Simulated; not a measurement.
Computed with an electronic-structure code, DFT PBE, scalar-relativistic, plane waves, PAW. All cells share a 420 eV cutoff and Γ-centred k meshes spaced at most about 0.3 Å⁻¹ (about 0.25 or finer for metals, 2π included). No spin polarisation in the final relaxations.

These are static total energies at zero pressure.

Two forms of Si₂Br were relaxed alike.

A.

```cif
data_structure
_symmetry_space_group_name_H-M 'Fd-3m:1'
_symmetry_Int_Tables_number 227
_cell_length_a 7.7458
_cell_length_b 7.7458
_cell_length_c 7.7458
_cell_angle_alpha 90.000
_cell_angle_beta 90.000
_cell_angle_gamma 90.000
_cell_volume 464.73
loop_
_atom_site_label
_atom_site_type_symbol
_atom_site_symmetry_multiplicity
_atom_site_Wyckoff_symbol
_atom_site_fract_x
_atom_site_fract_y
_atom_site_fract_z
_atom_site_occupancy
Si1 Si 16 d 0.37500 0.87500 0.12500 1
Br1 Br 8 a 0.25000 0.25000 0.25000 1
```

B.

```cif
data_structure
_symmetry_space_group_name_H-M 'P4/mmm'
_symmetry_Int_Tables_number 123
_cell_length_a 3.5359
_cell_length_b 3.5359
_cell_length_c 5.1754
_cell_angle_alpha 90.000
_cell_angle_beta 90.000
_cell_angle_gamma 90.000
_cell_volume 64.71
loop_
_atom_site_label
_atom_site_type_symbol
_atom_site_symmetry_multiplicity
_atom_site_Wyckoff_symbol
_atom_site_fract_x
_atom_site_fract_y
_atom_site_fract_z
_atom_site_occupancy
Si1 Si 2 f 0.50000 0.00000 0.00000 1
Br1 Br 1 b 0.00000 0.00000 0.50000 1
```

Question: Which would you expect to be lower, and how large is the difference?

Answer: B is lower, by 266 meV/atom. A has space group Fd-3m (No. 227), 19.4 Å³/atom and no gap on its mesh; B has space group P4/mmm (No. 123), 21.6 Å³/atom and no gap. Counting Br atoms around Si (those within 1.25 times the shortest such distance or 1.15 times the sum of covalent radii; the shortest distance is added where it is long for a bond), A has Si 6 from 3.2 Å and B has Si 4 from 3.1 Å. B holds Si–Si nets (shortest 2.50 Å); in A the shortest Si–Si distance is 2.74 Å, near bonding range too. The lower one is the more open, so pressure narrows the difference. Even the lower one lies +0.40 eV/atom against the reference forms of the elements (uncorrected), so neither is stable at this level. Both come from invented guesses. A third cell relaxed alike, in P2_1/m, lies 0.45 eV/atom below the lower of the two.

In P4/mmm an odd number of electrons in the primitive cell allows no gap without spin; a larger cell or a magnetic state could open one. A magnetic state wasn't ruled out in cells without spin, among them Fd-3m, P4/mmm. Cells relaxed within their symmetry can be saddle points.

Run times: 3 of the runs behind this (PBE cell relaxation; inputs of 3 to 6 atoms) took 6.8 to 33 s of wall time each, on one thread of Intel Xeon 6975P-C (Granite Rapids). Launch command: `dft run input.yaml --threads 1 --pin off --max-ram 2560MiB --backend cpu --events-out ev --progress --plain --runs-dir out`. The hosts were shared, so the times are rough. The program was a development build.
